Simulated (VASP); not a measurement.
## VASP 6.6.1, PBE single-point calculation, GaSb (strained wurtzite)

INCAR

```
ISIF = 2
LASPH = .TRUE.
NSW = 0
LCHARG = .FALSE.
GGA = PE
NELM = 120
PREC = Accurate
LWAVE = .FALSE.
EDIFF = 1E-7
ENCUT = 520
ISMEAR = -1
NBANDS = 26
LREAL = .FALSE.
SIGMA = 0.02
IBRION = -1
```

KPOINTS

```
KPOINTS created by Atomic Simulation Environment
0
Gamma
12 12 4
0 0 0
```

KPOINTS_OPT

```
special points
6
Reciprocal
0.0000000000 0.0000000000 0.0000000000 1
0.5000000000 0.0000000000 0.0000000000 1
0.3333333333 0.3333333333 0.0000000000 1
0.0000000000 0.0000000000 0.5000000000 1
0.5000000000 0.0000000000 0.5000000000 1
0.3333333333 0.3333333333 0.5000000000 1
```

POSCAR

```
Ga Sb
 1.0000000000000000
     4.2804024089918542    0.0000000000000000    0.0000000000000000
    -2.1402012044959271    3.7069372246070542    0.0000000000000000
     0.0000000000000000    0.0000000000000000    7.0487597353000000
 Ga  Sb
   2   2
Cartesian
  0.0000000000000001  2.4712914830713699  0.0037838159573777
  2.1402012044959275  1.2356457415356850  3.5281636836073780
  0.0000000000000001  2.4712914830713699  2.6395010847801226
  2.1402012044959275  1.2356457415356850  6.1638809524301204
```

VASP ran with the recommended PBE PAW datasets (36 valence electrons in the cell).

Command

```
mpirun -np 1 vasp_std
```

OSZICAR

```
N       E                     dE             d eps       ncg     rms          rms(c)
DAV:   1     0.236804821798E+03    0.23680E+03   -0.16438E+04  2992   0.178E+03
DAV:   2     0.123363030939E+02   -0.22447E+03   -0.21697E+03  3358   0.417E+02
DAV:   3    -0.138905016714E+02   -0.26227E+02   -0.25810E+02  3642   0.118E+02
DAV:   4    -0.147044895440E+02   -0.81399E+00   -0.81164E+00  3350   0.217E+01
DAV:   5    -0.147262575066E+02   -0.21768E-01   -0.21760E-01  3972   0.343E+00    0.470E+00
DAV:   6    -0.146325745299E+02    0.93683E-01   -0.15189E-01  4172   0.500E+00    0.277E+00
DAV:   7    -0.146026864294E+02    0.29888E-01   -0.10168E-01  3320   0.211E+00    0.433E-01
DAV:   8    -0.146045693876E+02   -0.18830E-02   -0.15512E-02  3354   0.138E+00    0.112E-01
DAV:   9    -0.146053854417E+02   -0.81605E-03   -0.18164E-03  3318   0.381E-01    0.393E-02
DAV:  10    -0.146055396669E+02   -0.15423E-03   -0.25492E-04  3428   0.167E-01    0.143E-02
DAV:  11    -0.146055871328E+02   -0.47466E-04   -0.72101E-05  4098   0.478E-02    0.595E-03
DAV:  12    -0.146055930601E+02   -0.59273E-05   -0.10334E-05  3416   0.196E-02    0.316E-03
DAV:  13    -0.146055935033E+02   -0.44313E-06   -0.65247E-07  2886   0.576E-03    0.479E-04
DAV:  14    -0.146055936239E+02   -0.12068E-06   -0.74767E-08  2546   0.214E-03    0.575E-04
DAV:  15    -0.146055936829E+02   -0.58937E-07   -0.24295E-08  1780   0.166E-03
   1 F= -.14605594E+02 E0= -.14605584E+02  d E =-.198237E-04
       N       E                     dE             ncg
DAV:   1     0.447840497578E+04   -0.44148E+04      312
DAV:   2     0.313520801797E+04   -0.13432E+04      360
DAV:   3     0.298796355151E+04   -0.14724E+03      396
DAV:   4     0.298362337132E+04   -0.43402E+01      362
DAV:   5     0.298350128209E+04   -0.12209E+00      440
DAV:   6     0.298349664997E+04   -0.46321E-02      428
DAV:   7     0.298349661977E+04   -0.30200E-04      416
DAV:   8     0.298349661914E+04   -0.63894E-06      416
DAV:   9     0.298349661913E+04   -0.63828E-08      296
```

From OUTCAR

```
k-points           NKPTS =     57   k-points in BZ     NKDIM =     57   number of bands    NBANDS=     26

   NELECT =      36.0000    total number of electrons

   dimension x,y,z NGX =    32 NGY =   32 NGZ =   54
   dimension x,y,z NGXF=    64 NGYF=   64 NGZF=  108

  energy-cutoff  :      520.00
  volume of cell :      111.84
      direct lattice vectors                 reciprocal lattice vectors
     4.280402409  0.000000000  0.000000000     0.233622894  0.134882241  0.000000000
    -2.140201204  3.706937225  0.000000000     0.000000000  0.269764482  0.000000000
     0.000000000  0.000000000  7.048759735     0.000000000  0.000000000  0.141868930

 k-points in reciprocal lattice and weights: KPOINTS created by Atomic Simulation Env
   0.00000000  0.00000000  0.00000000       0.002
   0.08333333  0.00000000  0.00000000       0.010
   0.16666667  0.00000000  0.00000000       0.010
   0.25000000  0.00000000  0.00000000       0.010
   0.33333333  0.00000000  0.00000000       0.010
   0.41666667  0.00000000  0.00000000       0.010
   0.50000000  0.00000000  0.00000000       0.005
   0.08333333  0.08333333  0.00000000       0.010
   ...

 E-fermi :   5.3083

 k-point     1 :       0.0000    0.0000    0.0000
  band No.  band energies     occupation
      1     -10.0076      2.00000
      2      -9.9775      2.00000
      3      -9.9756      2.00000
      4      -9.9756      2.00000
      5      -9.9672      2.00000
      6      -9.9672      2.00000
      7      -9.9269      2.00000
      8      -9.9269      2.00000
      9      -9.9220      2.00000
     10      -9.9220      2.00000
     11      -6.5387      2.00000
     12      -4.8629      2.00000
     13      -1.3799      2.00000
     14       3.8949      2.00000
     15       3.8949      2.00000
     16       5.0120      2.00000
     17       5.2228      1.97249
     18       5.2228      1.97249
     19       5.3821      0.04865
     20       5.4217      0.00687
     21       7.7150      0.00000
     22       7.7150      0.00000
     23       8.1140      0.00000
     24       9.6066      0.00000
     25       9.6066      0.00000
     26      10.7879      0.00000

 k-point     2 :       0.0833    0.0000    0.0000
  band No.  band energies     occupation
      1     -10.0090      2.00000
      2      -9.9782      2.00000
      3      -9.9763      2.00000
      4      -9.9748      2.00000
      5      -9.9661      2.00000
      6      -9.9660      2.00000
      7      -9.9273      2.00000
      8      -9.9269      2.00000
      9      -9.9225      2.00000
     10      -9.9218      2.00000
     11      -6.4729      2.00000
     12      -4.8039      2.00000
     13      -1.3598      2.00000
     14       3.1933      2.00000
     15       3.7484      2.00000
     16       4.1221      2.00000
     17       4.9135      2.00000
     18       5.1067      1.99992
     19       5.9945      0.00000
     20       6.2436      0.00000
     21       7.6936      0.00000
     22       7.8892      0.00000
     23       8.3222      0.00000
     24       9.5889      0.00000
     25       9.8786      0.00000
     26      11.1755      0.00000

 k-point     3 :       0.1667    0.0000    0.0000
  band No.  band energies     occupation
      1     -10.0126      2.00000
      2      -9.9843      2.00000
      3      -9.9741      2.00000
      4      -9.9725      2.00000
      5      -9.9633      2.00000
      6      -9.9629      2.00000
      7      -9.9285      2.00000
      8      -9.9269      2.00000
      9      -9.9238      2.00000
     10      -9.9213      2.00000
     11      -6.2786      2.00000
     12      -4.6332      2.00000
     13      -1.3269      2.00000
     14       2.1770      2.00000
     15       2.8795      2.00000
     16       3.4127      2.00000
     17       4.5783      2.00000
     18       4.8154      2.00000
     19       6.3625      0.00000
     20       6.8399      0.00000
     21       8.1182      0.00000
     22       8.2974      0.00000
     23       8.5307      0.00000
     24      10.0653      0.00000
     25      10.5890      0.00000
     26      10.6002      0.00000

 k-point     4 :       0.2500    0.0000    0.0000
  band No.  band energies     occupation
      1     -10.0172      2.00000
      2      -9.9927      2.00000
      3      -9.9710      2.00000
      4      -9.9696      2.00000
      5      -9.9595      2.00000
      6      -9.9588      2.00000
      7      -9.9301      2.00000
      8      -9.9264      2.00000
      9      -9.9254      2.00000
     10      -9.9206      2.00000
     11      -5.9665      2.00000
     12      -4.3766      2.00000
     13      -1.3720      2.00000
     14       1.3928      2.00000
     15       1.6939      2.00000
     16       3.0465      2.00000
     17       4.0682      2.00000
     18       4.4751      2.00000
     19       6.2937      0.00000
     20       7.0286      0.00000
     21       8.5106      0.00000
     22       8.6702      0.00000
     23       8.8417      0.00000
     24      10.5058      0.00000
     25      11.2050      0.00000
     26      11.5586      0.00000

 k-point     5 :       0.3333    0.0000    0.0000
  band No.  band energies     occupation
      1     -10.0213      2.00000
      2     -10.0011      2.00000
      3      -9.9682      2.00000
      4      -9.9670      2.00000
      5      -9.9559      2.00000
      6      -9.9549      2.00000
      7      -9.9319      2.00000
      8      -9.9270      2.00000
      9      -9.9254      2.00000
     10      -9.9198      2.00000
     11      -5.5627      2.00000
     12      -4.1043      2.00000
     13      -1.5765      2.00000
     14       0.6093      2.00000
     15       1.0711      2.00000
     16       2.7434      2.00000
     17       3.4928      2.00000
     18       4.1840      2.00000
     19       6.1445      0.00000
     20       7.0158      0.00000
     21       8.5948      0.00000
     22       8.8376      0.00000
     23       8.9871      0.00000
     24      11.4095      0.00000
     25      11.5399      0.00000
     26      11.8208      0.00000

 k-point     6 :       0.4167    0.0000    0.0000
  band No.  band energies     occupation
      1     -10.0241      2.00000
      2     -10.0074      2.00000
      3      -9.9662      2.00000
      4      -9.9655      2.00000
      5      -9.9534      2.00000
      6      -9.9521      2.00000
      7      -9.9333      2.00000
      8      -9.9280      2.00000
      9      -9.9244      2.00000
     10      -9.9191      2.00000
     11      -5.1370      2.00000
     12      -3.9659      2.00000
     13      -1.7621      2.00000
     14      -0.2366      2.00000
     15       1.0967      2.00000
     16       2.5483      2.00000
     17       2.9887      2.00000
     18       3.9940      2.00000
     19       6.0201      0.00000
     20       6.9452      0.00000
     21       8.5968      0.00000
     22       8.8666      0.00000
     23       9.2517      0.00000
     24      10.8885      0.00000
     25      11.8246      0.00000
     26      12.8375      0.00000

 k-point     7 :       0.5000    0.0000    0.0000
  band No.  band energies     occupation
      1     -10.0250      2.00000
      2     -10.0097      2.00000
      3      -9.9655      2.00000
      4      -9.9649      2.00000
      5      -9.9525      2.00000
      6      -9.9511      2.00000
      7      -9.9338      2.00000
      8      -9.9284      2.00000
      9      -9.9239      2.00000
     10      -9.9188      2.00000
     11      -4.9082      2.00000
     12      -3.9892      2.00000
     13      -1.7638      2.00000
     14      -0.6198      2.00000
     15       1.1785      2.00000
     16       2.4813      2.00000
     17       2.7648      2.00000
     18       3.9284      2.00000
     19       5.9724      0.00000
     20       6.9120      0.00000
     21       8.5669      0.00000
     22       8.8643      0.00000
     23       9.5464      0.00000
     24      10.4553      0.00000
     25      12.1527      0.00000
     26      12.4517      0.00000

 k-point     8 :       0.0833    0.0833    0.0000
  band No.  band energies     occupation
      1     -10.0115      2.00000
      2      -9.9824      2.00000
      3      -9.9748      2.00000
      4      -9.9732      2.00000
      5      -9.9642      2.00000
      6      -9.9639      2.00000
      7      -9.9279      2.00000
      8      -9.9271      2.00000
      9      -9.9232      2.00000
     10      -9.9215      2.00000
     11      -6.3428      2.00000
     12      -4.6889      2.00000
     13      -1.3327      2.00000
     14       2.4723      2.00000
     15       3.1938      2.00000
     16       3.4694      2.00000
     17       4.7096      2.00000
     18       4.8358      2.00000
     19       6.5905      0.00000
     20       6.6425      0.00000
     21       7.6837      0.00000
     22       8.3051      0.00000
     23       8.6503      0.00000
     24       9.5327      0.00000
     25      10.5364      0.00000
     26      10.8562      0.00000

 ...

  Total        2.5507416      2.5507416      2.6815872      0.0000000      0.0000000      0.0000000
  in kB       36.5396610     36.5396610     38.4140392      0.0000000      0.0000000      0.0000000
  external PRESSURE =      37.1644538 kB  Pullay stress =       0.0000000 kB

 POSITION                                       TOTAL-FORCE (eV/Angst)
 -----------------------------------------------------------------------------------
      0.00000      2.47129      0.00378         0.000000     -0.000000     -0.000412
      2.14020      1.23565      3.52816        -0.000000      0.000000     -0.000412
      0.00000      2.47129      2.63950         0.000000      0.000000      0.000412
      2.14020      1.23565      6.16388         0.000000      0.000000      0.000412
 -----------------------------------------------------------------------------------
    total drift:                               -0.000000     -0.000001     -0.000277

  FREE ENERGIE OF THE ION-ELECTRON SYSTEM (eV)
  ---------------------------------------------------
  free  energy   TOTEN  =       -14.6055936829 eV

  energy  without entropy=      -14.6055738592  energy(sigma->0) =      -14.60558377
```

```yaml
gap_between_bands_v_and_c: 0.16 eV
least_direct_gap: 0.16 eV
pressure: 3.7 GPa
```

Band v is the last that the valence electrons fill when counted band by band, and c is the next.

The run took about 2.1 min on one core of a shared host (Intel Xeon Platinum 8488C) and held 0.38 GiB at most.
